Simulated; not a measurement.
ZrTi₃Si₈: rattling a relaxed structure

The cell was found from a structure generator's guess, not taken from experiment.

All numbers below come from DFT PBE, scalar-relativistic, plane waves, PAW. Plane waves to 420 eV, a k mesh through Γ of 10×10×6 on the computed 12-atom cell and Gaussian smearing (0.10 eV); no spin polarisation.

The cell below (12 atoms, space group C222 (No. 21)) is relaxed within its symmetry.

```
CELL_PARAMETERS angstrom
2.44291 -4.34255 0.00000
2.44291 4.34255 0.00000
0.00000 0.00000 8.39795
ATOMIC_POSITIONS crystal
Zr 0.50000 0.50000 0.00000
Ti 0.00000 0.00000 0.50000
Ti 0.50000 0.00000 0.74797
Ti 0.00000 0.50000 0.25203
Si 0.00000 0.00000 0.83127
Si 0.50000 0.50000 0.34308
Si 0.00000 0.00000 0.16873
Si 0.50000 0.50000 0.65692
Si 0.50000 0.00000 0.09436
Si 0.00000 0.50000 0.58618
Si 0.50000 0.00000 0.41382
Si 0.00000 0.50000 0.90564
```

For the test it was strained at random (σ = 1.5 % a component), the atoms were moved at random (σ = 0.05 Å), and all was relaxed again on a coarse 6×6×4 mesh (in the run’s order of axes) with 0.20 eV smearing, with no symmetry imposed.

Task: Is the structure stable against such a distortion?

Result: It returns, within 1 meV/atom of the unmoved cell on that mesh and with the same symmetry when read at 0.1 Å. So it is stable against the distortions that fit this cell and that this random move excites. Modes that don't fit the cell aren't tested.

Wall times with 12 atoms in the input, where recorded: PBE single point, 23 s; PBE cell relaxation (2 runs), 3.9 to 9.2 min each. They ran on 4 threads of Intel Xeon at 2.5 GHz (Skylake/Cascade Lake). The times give a sense of scale, and aren't a controlled comparison. The hosts were shared with other jobs. The program was a development build.
